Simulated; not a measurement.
System: WBr4 (parent space group No. 12, strained and rattled), 10 atoms in the cell.

```yaml
crystal:
  lattice:
    - [-0.02448, -6.74345, -0.05230]
    - [-6.10723, -3.39406, -0.06004]
    - [-0.64760, -3.42398, -6.39156]
  atoms:
    - { symbol: W, position: [0.99960, 0.04764, 0.77018] }
    - { symbol: W, position: [0.41653, 0.03881, 0.75966] }
    - { symbol: Br, position: [0.93861, 0.79238, 0.08640] }
    - { symbol: Br, position: [0.96312, 0.31270, 0.47846] }
    - { symbol: Br, position: [0.47824, 0.30595, 0.47507] }
    - { symbol: Br, position: [0.42091, 0.79095, 0.06953] }
    - { symbol: Br, position: [0.00308, 0.28001, 0.95612] }
    - { symbol: Br, position: [0.41563, 0.78481, 0.59365] }
    - { symbol: Br, position: [0.88010, 0.83227, 0.61947] }
    - { symbol: Br, position: [0.52228, 0.25152, 0.91882] }
```
Lattice in Å, positions in fractions of it.

Code and potentials: all-electron LAPW, inner shells by Dirac's equation. Settings: k-mesh 2×2×2 Γ-centred; Fermi–Dirac smearing of 0.15 eV; no spin polarisation; no spin–orbit coupling.

Plain PBE gives:

```yaml
Pressure: 8.91 GPa
```

| atom | Fx (eV/Å) | Fy (eV/Å) | Fz (eV/Å) |
| --- | --- | --- | --- |
| W1 | 0.752 | 0.597 | -0.512 |
| W2 | 0.495 | -0.114 | -0.580 |
| Br3 | 0.429 | 0.302 | -0.513 |
| Br4 | -0.720 | -0.450 | 1.405 |
| Br5 | -1.100 | 0.364 | 1.822 |
| Br6 | 0.897 | -0.200 | -1.289 |
| Br7 | -1.792 | 0.509 | -1.052 |
| Br8 | 0.863 | -0.108 | 1.002 |
| Br9 | 0.807 | -0.812 | 0.617 |
| Br10 | -0.631 | -0.087 | -0.900 |

Problem. What changes under r²SCAN?

Solution. The pressure drops by 1.31 GPa to 7.60 GPa; the forces move by 185 meV/Å (rms):

```tsv
atom	Fx (eV/Å)	Fy (eV/Å)	Fz (eV/Å)
W1	0.767	0.247	-0.513
W2	0.496	0.216	-0.604
Br3	0.364	0.310	-0.418
Br4	-0.633	-0.553	1.327
Br5	-1.014	0.469	1.749
Br6	0.838	-0.189	-1.205
Br7	-1.722	0.536	-0.969
Br8	0.724	-0.112	0.943
Br9	0.789	-0.809	0.607
Br10	-0.610	-0.114	-0.917
```

The k-mesh is coarse, so these values belong to this mesh and can lie far from the converged ones.
